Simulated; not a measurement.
Computed with DFT PBE, scalar-relativistic, plane waves, PAW. All cells share a 420 eV cutoff and Γ-centred k meshes spaced at most about 0.3 Å⁻¹ (about 0.25 or finer for metals, 2π included). No spin polarisation in the final relaxations.

Temperature and zero-point effects are left out. All come from trial cells, and lower structures may exist.

Question: Which of these relaxed structures of GaS2 is the lowest in energy?
A.

```
CELL_PARAMETERS angstrom
3.54198 0.00000 0.00000
-1.77099 3.06745 0.00000
0.00000 0.00000 10.16263
ATOMIC_POSITIONS crystal
Ga 0.00000 0.00000 0.75000
Ga 0.00000 0.00000 0.25000
S 0.66667 0.33333 0.60877
S 0.33333 0.66667 0.10877
S 0.66667 0.33333 0.89123
S 0.33333 0.66667 0.39123
```

B.

```
CELL_PARAMETERS angstrom
3.64375 0.00000 0.00000
0.00000 3.64375 0.00000
0.00000 0.00000 4.85186
ATOMIC_POSITIONS crystal
Ga 0.00000 0.00000 0.00000
S 0.50000 0.50000 0.29250
S 0.50000 0.50000 0.70750
```

C.

```
CELL_PARAMETERS angstrom
3.35092 0.00000 0.00000
-1.67546 2.90198 0.00000
0.00000 0.00000 7.20894
ATOMIC_POSITIONS crystal
Ga 0.00000 0.00000 0.00000
S 0.33333 0.66667 0.20832
S 0.66667 0.33333 0.79168
```

D.

```
CELL_PARAMETERS angstrom
-2.94557 2.94557 3.40738
2.94557 -2.94557 3.40738
2.94557 2.94557 -3.40738
ATOMIC_POSITIONS crystal
Ga 0.25000 0.25000 0.00000
Ga 0.75000 0.75000 0.00000
S 0.62185 0.12185 0.74370
S 0.12185 0.37815 0.50000
S 0.37815 0.87815 0.25630
S 0.87815 0.62185 0.50000
```

Answer: C. It has space group P-3m1 (No. 164); the next, A, with space group P6_3/mmc (No. 194), lies 74 meV/atom higher. Counting S atoms around Ga (those within 1.25 times the shortest such distance or 1.15 times the sum of covalent radii, 1.27 where that leaves under three), the lowest and the next both have Ga 6.

No dispersion correction is applied, so the spacing and binding between layers, chains or molecules are poorly described (P-3m1, P6_3/mmc), and this can change margins and order among such cells. In P-3m1, P4/mmm an odd number of electrons in the primitive cell allows no gap without spin; a larger cell or a magnetic state could open one. A magnetic state wasn't ruled out in cells without spin, among them P-3m1, P6_3/mmc. Cells relaxed within their symmetry can be saddle points. Some candidate types were left out of the draw beforehand, so a known form may be missing.

Timing: 4 of the runs behind this (PBE cell relaxation; inputs of 3 to 6 atoms) needed 26 to 52 s of wall time each, on one thread of Intel Xeon Platinum 8488C (Sapphire Rapids). Launch command: `dft run input.yaml --threads 1 --pin off --max-ram 2560MiB --backend cpu --events-out ev --progress --plain --runs-dir out`. The hosts were shared, so the times are rough. The program was a development build.
